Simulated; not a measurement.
CaS built on the CsCl prototype, relaxed with r2SCAN. It is cubic, Pm-3m (No. 221); conventional cell a = 3.477 Å, 21.02 Å³ an atom. Ca has 8 S at 3.01 Å; S has 8 Ca at 3.01 Å.

The axes x, y and z are those of this cell:
```xyz
2
Lattice="3.4769 0.0000 0.0000 0.0000 3.4769 0.0000 0.0000 0.0000 3.4769" Properties=species:S:1:pos:R:3 pbc="T T T"
Ca    0.0000    0.0000    0.0000
S     1.7384    1.7384    1.7384
```

Unstrained: With PBE the gap is 1.337 eV and direct, at M. With r2SCAN the gap is 1.785 eV and direct, at M. HSE06 gives a direct gap of 2.258 eV at M. Meshes: PBE 8×8×8, r2SCAN 8×8×8, HSE06 6×6×6. Strains are changes of length per length, and xy shears are angles. After each strain the atoms were relaxed again with r2SCAN within the symmetry that the strain leaves, so tilts or polar shifts that break it weren't tested; points keep the names that they have in the unstrained zone. These are computed values for a spin-unpolarised cell that may be hypothetical; none is a measurement.

Problem. Estimate what xy shear, engineering strain (angle) -1.71 % does to the gap.

Solution. PBE: the gap goes from 1.337 to 1.338 eV (+0.001 eV); the edges move from M to M → M [(0, 1/2, 1/2)]; least and direct gap lie within 0.04 eV, so its kind isn't settled. r2SCAN: the gap goes from 1.785 to 1.786 eV (+0.001 eV); the edges move from M to M → M [(0, 1/2, 1/2)]; least and direct gap lie within 0.04 eV, so its kind isn't settled. HSE06: the gap goes from 2.258 to 2.259 eV (+0.001 eV); the edges move from M to M → M [(0, 1/2, 1/2)]; least and direct gap lie within 0.04 eV, so its kind isn't settled. The r2SCAN energy rises by 0.0 meV an atom.

Problem. Estimate what isotropic -4.32 % on every length does to the gap.

Solution. PBE: the gap goes from 1.337 to 1.055 eV (-0.282 eV); it turns from direct (M) to indirect (M → Γ). r2SCAN: the gap goes from 1.785 to 1.452 eV (-0.333 eV); it turns from direct (M) to indirect (M → Γ). HSE06: the gap goes from 2.258 to 2.051 eV (-0.207 eV); it turns from direct (M) to indirect (M → Γ); least and direct gap lie within 0.04 eV, so its kind isn't settled. The r2SCAN energy rises by 80.6 meV an atom.

Problem. Apply uniaxial +5.44 % along [111], other directions held. How far does the gap move, against the unstrained cell?

Solution. PBE: the gap goes from 1.337 to 1.409 eV (+0.072 eV). r2SCAN: the gap goes from 1.785 to 1.858 eV (+0.073 eV). HSE06: the gap goes from 2.258 to 2.326 eV (+0.068 eV). The r2SCAN energy rises by 9.6 meV an atom.

The meshes of the hybrids are coarse, so their gaps aren't converged to the digits shown.

Run times: 15 timed runs behind this (inputs of 2 atoms) needed 0.5 to 37 s of wall time each (median 2.5 s), on 2 to 4 threads of AMD EPYC 7R43 (Zen 3) or Arm Neoverse V1. Among them: PBE single point (3 runs), 0.5 to 1.1 s each on 4 threads; PBE band structure, 0.93 s on 2 threads; PBE relaxation, 1.5 s on 2 threads; r2SCAN single point (4 runs), 1.1 to 2.8 s each on 2 to 4 threads; r2SCAN relaxation, 4.8 s on 2 threads; HSE06 single point (4 runs), 15 to 37 s each on 2 to 4 threads. Launch command of the longest: `dft run input.yaml --threads 2 --pin off --max-ram 2211MiB --backend cpu --events-out ev --progress --plain --runs-dir out`. The times give a sense of scale, and aren't a controlled comparison. The hosts were shared with other jobs. The program was a development build.
